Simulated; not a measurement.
## A decomposition energy, worked out: CdS2

The calculation used an electronic-structure code, DFT PBE, scalar-relativistic, plane waves, PAW. All cells share a 420 eV cutoff and Γ-centred k meshes spaced at most about 0.3 Å⁻¹ (2π included). No spin polarisation.

The zero of energy is the elements' standard structures at the same level; no fitted shifts are applied.

Temperature and zero-point effects are left out. The reference form of S is held partly by dispersion forces, which this level lacks.

A trial structure of CdS2 (reached from: a cell proposed by chemical analogy; relaxed: space group Pa-3 (No. 205), a = 6.403 Å) has a formation energy of -0.341 eV/atom. It holds S–S pairs (shortest 2.09 Å). At its composition the lowest mixture among the elements and 3 reference phases computed alike (others may be missing) consists of these:

```json
{"phase": "S (solid)", "source": "element", "ΔE_f (eV/atom)": "-0.001"}
{"phase": "CdS (P6_3mc)", "source": "COD", "ΔE_f (eV/atom)": "-0.660"}
```

The lowest database cell of S (-0.001) lies slightly below the reference, hence the non-zero entry.

Question: Write the balanced decomposition and find its energy per atom, per formula unit and per mole of formula units.

Answer: Balancing Cd and S gives CdS2 → S + CdS. The left side holds 3 atoms, and the products take 1/3 (S) and 2/3 (CdS) of them. The mixture therefore lies at 1/3 × (-0.001) + 2/3 × (-0.660) = -0.440 eV/atom. The reaction energy is -0.440 − (-0.341) = -0.099 eV/atom. Times 3 atoms that is -0.297 eV per CdS2, and times 96.485 it is -29 kJ per mole of CdS2. Decomposition is downhill, so the trial structure is unstable against this mixture.
